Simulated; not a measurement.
Relaxed sheet of InAs (a trial structure of the honeycomb type), cell area A = 16.278 Å²:

```yaml
crystal:
  lattice:
    - [4.33544, 0.00000, 0.00000]
    - [-2.16772, 3.75460, 0.00000]
    - [0.00000, 0.00000, 28.00000]
  periodic: [true, true, false]
  atoms:
    - { symbol: In, position: [0.33333, 0.66667, 0.51194] }
    - { symbol: As, position: [0.66667, 0.33333, 0.48806] }
```

The calculation used DFT PBE+D3(BJ), scalar-relativistic, plane waves, PAW. Settings: cutoff 420 eV, Γ-centred mesh 12×12×1 on the computed 2-atom cell, Gaussian smearing of 0.01 eV; no spin polarisation. No periodic images along c.

Under biaxial strain, atoms relaxed, stress positive in compression; ΔE is the free energy at this smearing, of which the stress is the derivative:

```
strain (%)  σxx (N/m)  σyy (N/m)  ΔE (meV/cell) thickness (Å)
        -2      1.150      1.150          22.78          0.729
        +2     -0.971     -0.971          20.42          0.617
```

(1) Which in-plane elastic constants follow from the stresses?

(2) Do the energies agree?

(3) The unstrained thickness between the outer atoms is 0.669 Å. How does it respond?

Results:

(1) With εxx = εyy = ε the tension along x is (C11 + C12)ε. The central difference gives C11 + C12 = (1.150 − (-0.971))/0.04 = 53.0 N/m and C22 + C12 = 53.0 N/m. The layer modulus for a change of area, (C11 + C22 + 2C12)/4, is 26.5 N/m.

(2) The second difference [ΔE(−ε) + ΔE(+ε)]/(A·ε²) = (22.78 + 20.42) meV/(16.278 Å² × 0.0004) × 16.02 N/m per eV/Å² = 106.3 N/m should equal C11 + C22 + 2C12 = 106.0 N/m; they differ by 0.2 %, so the two routes agree. The stress in compression and in tension differ in size because of the third-order constants.

(3) d ln t/dε = (0.617 − 0.729)/(0.669 × 0.04) = -4.19: the sheet thins as it is stretched, as its bonds turn towards the plane.

The layer modulus of 26.5 N/m describes a soft sheet, as expected for long, partly ionic In–As bonds with weak π overlap. The buckling reflects a compromise: three-coordinate In favours planar sp² bonding with an empty p orbital, while As favours a pyramidal arrangement with a lone pair of partial s character. Stretching flattens the sheet, but bond rotation is only part of the response. With rigid bonds, so shallow a buckle would have to thin much faster than the computed logarithmic slope of -4.19, so the bonds also lengthen and take up most of the strain. The larger stress in compression fits the usual anharmonicity, with repulsion rising faster on shortening than attraction does on stretching. The equality of σxx and σyy follows from the threefold symmetry and is no separate test of the elasticity. Equal biaxial strain leaves C11 and C12 unseparated, so neither the shear stiffness nor Poisson's ratio follows, and resistance to a change of area alone does not establish that the trial structure is mechanically stable.

Wall times with 2 atoms in the input, where recorded: PBE+D3(BJ) relaxation (5 runs), 60 s to 1.7 min each on one thread of Arm Neoverse V2; PBE+D3(BJ) cell relaxation, 2.1 min on one thread of Arm Neoverse V1. Launch command: `dft run input.yaml --threads 1 --pin off --max-ram 2560MiB --backend cpu --events-out ev --progress --plain --runs-dir out`. This isn't a like-for-like benchmark. The hosts were shared, and the program was a development build.
